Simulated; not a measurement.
Theory: DFT PBE, scalar-relativistic, plane waves, PAW. All cells share a 420 eV cutoff and Γ-centred k meshes spaced at most about 0.3 Å⁻¹ (about 0.25 or finer for metals, 2π included). No spin polarisation.

Temperature and zero-point effects are left out.

Two relaxed structures of In5Sb:

A. Space group Pmm2 (No. 25), orthorhombic, a = 4.597 Å, b = 4.692 Å, c = 17.275 Å. In on its first site is surrounded by 12 In at 3.26–3.52 Å; In on its second site is surrounded by 12 In at 3.29–3.51 Å; around In on its third site lie 4 Sb at 2.88–2.93 Å, 1 In at 4.15 Å and 12 In at 4.60–5.00 Å; In on its fourth site is surrounded by 2 Sb at 2.92 Å and 4 In at 3.14–3.31 Å; around Sb on its first site lie 4 In at 2.88–2.92 Å; 7 more sites not described.

B. Space group P-62m (No. 189), hexagonal, a = 5.890 Å, c = 5.557 Å. In on a site of symmetry m2m has 10 In at 3.38–3.41 Å and 2 Sb at 3.40 Å; around In on a site of symmetry -6 lie 9 In at 3.40–3.41 Å and 3 Sb at 3.40 Å; Sb has 12 In at 3.40 Å.

Task: Which would you expect to be lower, and how large is the difference?

Result: B is lower, by 14 meV/atom. A has space group Pmm2 (No. 25), 31.0 Å³/atom and no gap on its mesh; B has In and Sb ordered on hcp sites, space group P-62m (No. 189), 27.8 Å³/atom and no gap. Counting In atoms around Sb (those within 1.25 times the shortest such distance or 1.15 times the sum of covalent radii, 1.27 where that leaves under three; a plus sign parts nearer from farther groups; the shortest distance is added where it exceeds 1.18 times the sum of covalent radii; a slash parts the counts of unlike sites), A has Sb 4/4+2 and B has Sb 12 from 3.4 Å. The denser one is the lower, and pressure would at first widen the difference. Both come from invented guesses. The lowest form computed isn't among them: it has space group P-1 (No. 2), 27.9 Å³/atom and lies 10 meV/atom below the best shown. Checks on B: unstable against strain, though with no imaginary mode at Γ (other wave vectors untested).

For metals, differences of a few meV/atom aren't resolved. These runs have no spin–orbit coupling, which can matter for Sb. Cells relaxed within their symmetry can be saddle points. Some structure types and database cells were kept out of the candidates from the start, so a known form may be missing.
